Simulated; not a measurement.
An ordered 8-atom cell of Al₃BSb₄ on the zincblende lattice (I-42m): a relaxation of cell and atoms (r2SCAN). The starting cell comes from a relaxation with PBE.

The input:
```yaml
crystal:
  lattice:
    - [-3.0010909849, 3.0010909849, 5.9556537682]
    - [3.0010909849, -3.0010909849, 5.9556537682]
    - [3.0010909849, 3.0010909849, -5.9556537682]
  atoms:
    - { symbol: B, position: [0.0, 0.0, 0.0] }
    - { symbol: Sb, position: [0.3371246365, 0.3371246365, 0.4436814378] }
    - { symbol: Al, position: [0.75, 0.25, 0.5] }
    - { symbol: Sb, position: [0.1065568013, 0.6628753635, 0.0] }
    - { symbol: Al, position: [0.5, 0.5, 0.0] }
    - { symbol: Sb, position: [0.8934431987, 0.8934431987, 0.5563185622] }
    - { symbol: Al, position: [0.25, 0.75, 0.5] }
    - { symbol: Sb, position: [0.6628753635, 0.1065568013, 0.0] }
kpoints:
  mp_grid: { grid: [6, 6, 6] }
hamiltonian:
  xc: r2scan
scf:
  occupations: { method: fermi_dirac, width: 0.02 }
relax:
  f_tol: 0.005
  cell: {}
output:
  write_density: true
  write_potential: true
  elf: true
  volumetric_format: npy
```

Run as `dft run input.yaml --threads 4 --pin off --max-ram 6451MiB --backend cpu --events-out ev --progress --plain --runs-dir out`.

Task: It ran on 4 threads of Arm Neoverse V2, on a shared host. About how long did it take, and how much host memory at the peak?

Result: About 58 s, with a peak of 1.1 GiB.

Task: What does the program print?

Result: The log, with set-up remarks and timings taken out:
```
Pseudopotential: B, paw, valence charge 3, recommended cutoff 500 eV (meta_gga)
Pseudopotential: Sb, paw, valence charge 15, recommended cutoff 500 eV (meta_gga)
Pseudopotential: Al, paw, valence charge 3, recommended cutoff 500 eV (meta_gga)
Functional definition: r2SCAN
Crystal: 8 atoms, lattice volume = 214.560 Å³
Basis set: ecut = 500 eV, 5469 PW (Γ)
Bands: 44, of which v1, the nominal top of the filled ones, is band 36 counted from 1 (35 counted from 0)
Symmetry: 8 space group operations
Space group: I-42m (ITA 121)
k-points: 30 of 216 (time reversal used)
preconditioner: auto → Resta (q_TF=auto, 2.274 Å⁻¹)  ε∞=4.3  [insulator: Δε(μ)=0.930 eV  σ=0.020 eV  ℏωp=14.3 eV]
relax step 1: F+E_penalty+E_count = -27774.61040402 eV  max|allowed force component| = 5.429e-2 eV/Å  Δτ_max = 0.0000 Å  P = -1.173 GPa  Ω = 214.560 Å³
relax step 2: F+E_penalty+E_count = -27774.61100389 eV  max|allowed force component| = 8.633e-2 eV/Å  Δτ_max = 0.0205 Å  P = +1.167 GPa  Ω = 206.849 Å³
relax step 3: F+E_penalty+E_count = -27774.62718813 eV  max|allowed force component| = 5.677e-3 eV/Å  Δτ_max = 0.0132 Å  P = -0.030 GPa  Ω = 210.589 Å³
relax step 4: F+E_penalty+E_count = -27774.62721791 eV  max|allowed force component| = 9.627e-4 eV/Å  Δτ_max = 0.0009 Å  P = -0.004 GPa  Ω = 210.504 Å³
relax step 5: F+E_penalty+E_count = -27774.62701983 eV  max|allowed force component| = 9.657e-4 eV/Å  Δτ_max = 0.0000 Å  P = -0.005 GPa  Ω = 210.504 Å³  (SCF on a basis re-selected at this cell)
Free energy (F): -27774.627020 eV
Fermi energy:    7.437493 eV
--- Stress (GPa, compression-positive) ---
       -0.009801       0.000000       0.000000
        0.000000      -0.009801       0.000000
        0.000000       0.000000       0.005304
  P = ⅓ Tr σ = -0.0048 GPa (-0.048 kbar)
--- Relaxed structure (4 steps of the walk, 4 accepted, 1 SCFs on fresh bases) ---
  F+E_penalty+E_count = -27774.62701983 eV   max|allowed force component| = 9.657e-4 eV/Å
  cell:  # Å, volume = 210.5037 Å³
    - [-2.981882, 2.981882, 5.918596]
    - [2.981882, -2.981882, 5.918596]
    - [2.981882, 2.981882, -5.918596]
  atoms:
    - { symbol: B, position: [0.000000, 0.000000, 0.000000] }
    - { symbol: Sb, position: [0.338285, 0.338285, 0.445439] }
    - { symbol: Al, position: [0.750000, 0.250000, 0.500000] }
    - { symbol: Sb, position: [0.107154, 0.661715, 0.000000] }
    - { symbol: Al, position: [0.500000, 0.500000, 0.000000] }
    - { symbol: Sb, position: [0.892846, 0.892846, 0.554561] }
    - { symbol: Al, position: [0.250000, 0.750000, 0.500000] }
    - { symbol: Sb, position: [0.661715, 0.107154, 0.000000] }
```
Only the leading digits can be foreseen; the rest is this run's record.

Planar averages along the third cell vector, from rho_z.tsv and v_z.tsv (valence density with its augmentation; electrostatic potential energy of an electron, of which only differences have a meaning):

| z (Å) | ρ (e/Å³) | v_es (eV) |
| --- | --- | --- |
| 0.00 | 0.673 | 2.35 |
| 0.27 | 0.607 | 2.53 |
| 0.40 | 0.538 | 2.76 |
| 0.67 | 0.384 | 3.45 |
| 0.94 | 0.268 | 4.39 |
| 1.21 | 0.205 | 5.40 |
| 1.35 | 0.189 | 5.86 |
| 1.61 | 0.172 | 6.49 |
| 1.88 | 0.171 | 6.58 |
| 2.02 | 0.177 | 6.39 |
| 2.29 | 0.206 | 5.62 |
| 2.56 | 0.267 | 4.63 |
| 2.83 | 0.356 | 3.76 |
| 2.96 | 0.404 | 3.43 |
| 3.23 | 0.481 | 2.99 |
| 3.50 | 0.520 | 2.79 |
| 3.63 | 0.525 | 2.76 |
| 3.90 | 0.506 | 2.86 |
| 4.17 | 0.447 | 3.18 |
| 4.31 | 0.404 | 3.43 |
| 4.58 | 0.309 | 4.16 |
| 4.84 | 0.232 | 5.13 |
| 5.11 | 0.188 | 6.05 |
| 5.25 | 0.177 | 6.39 |
| 5.52 | 0.169 | 6.61 |
| 5.79 | 0.178 | 6.23 |
| 5.92 | 0.189 | 5.86 |
| 6.19 | 0.231 | 4.90 |
| 6.46 | 0.318 | 3.90 |
| 6.73 | 0.459 | 3.07 |
| 6.86 | 0.538 | 2.76 |
| 7.13 | 0.656 | 2.39 |

The walk took 4 steps, besides SCFs solved again on a fresh basis, and changed the volume by -1.9 %. The last SCF, on a fresh basis, lies 2.1 meV an atom below the first. At the end: space group I-42m (No. 121), tetragonal; conventional cell a = 5.964 Å, c = 11.837 Å, 26.31 Å³ an atom. B has 4 Sb at 2.32 Å; Sb has 1 B at 2.32 Å and 3 Al at 2.65–2.71 Å; Al has 4 Sb at 2.65 Å; Al has 4 Sb at 2.71 Å.

Values at 0 K without nuclear motion; spin polarisation is off, and the phase may be a hypothetical one.
